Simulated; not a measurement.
MgTeSe3 polymorphs, one row open

Level of theory: DFT PBE, scalar-relativistic, plane waves, PAW. Settings: cutoff 420 eV, Γ-centred meshes spaced at most about 0.3 Å⁻¹, and about 0.25 Å⁻¹ or finer for metals (2π included), Gaussian smearing. No spin polarisation.

Temperature and zero-point effects are left out. Rows are sorted by volume; energies count from the lowest form computed. Coordination counts Se atoms around Mg and Te (those within 1.25 times the shortest such distance or 1.15 times the sum of covalent radii, 1.27 where that leaves under three; a plus sign parts nearer from farther groups; the shortest distance is added where it exceeds 1.18 times the sum of covalent radii).

```tsv
row	form	source	atoms	coordination	V (Å³/atom)	gap on mesh (eV)	ΔE (meV/atom)
1	cubic perovskite type, Pm-3m	invented	5	Mg 6, Te 12 from 3.6 Å	25.4	0	397
2	cubic perovskite type, Pm-3m	invented	5	Mg 12 from 3.8 Å, Te 6	30.4	0	?
3	P-6m2	invented	5	Mg 6, Te 3	32.7	0	155
4	P4mm	invented	5	Mg 4, Te 1+4	36.1	0	0
5	R3m	invented	5	Mg 3, Te 3	37.8	0.09	60
```

The cell of row 2:

```cif
data_structure
_symmetry_space_group_name_H-M 'Pm-3m'
_symmetry_Int_Tables_number 221
_cell_length_a 5.3350
_cell_length_b 5.3350
_cell_length_c 5.3350
_cell_angle_alpha 90.000
_cell_angle_beta 90.000
_cell_angle_gamma 90.000
_cell_volume 151.85
loop_
_atom_site_label
_atom_site_type_symbol
_atom_site_symmetry_multiplicity
_atom_site_Wyckoff_symbol
_atom_site_fract_x
_atom_site_fract_y
_atom_site_fract_z
_atom_site_occupancy
Mg1 Mg 1 a 0.00000 0.00000 0.00000 1
Te1 Te 1 b 0.50000 0.50000 0.50000 1
Se1 Se 3 c 0.50000 0.50000 0.00000 1
```

Question: How far above the lowest form does the open row lie?

Answer: 0.48 eV/atom, which puts it above row 1, the highest in the table. Counting Se atoms around Mg and Te, row 2 has Mg 12 from 3.8 Å, Te 6 and the lowest form (row 4) has Mg 4, Te 1+4.

An observed structure of this formula, if there is one, may be missing.

No dispersion correction is applied, so the spacing and binding between layers, chains or molecules are poorly described (P4mm, R3m, P-6m2), and this can change margins and order among such cells. Spin–orbit coupling, which can matter for Te, is left out. Kohn–Sham gaps at this level usually fall short of measured ones. The missing spin–orbit coupling can work the other way here. The zero gap of P4mm, Pm-3m at 25.4 Å³/atom, Pm-3m at 30.4 Å³/atom may come from the functional, which often closes small gaps. Cells relaxed within their symmetry can be saddle points. Some structure types and database cells were kept out of the candidates from the start, so a known form may be missing.
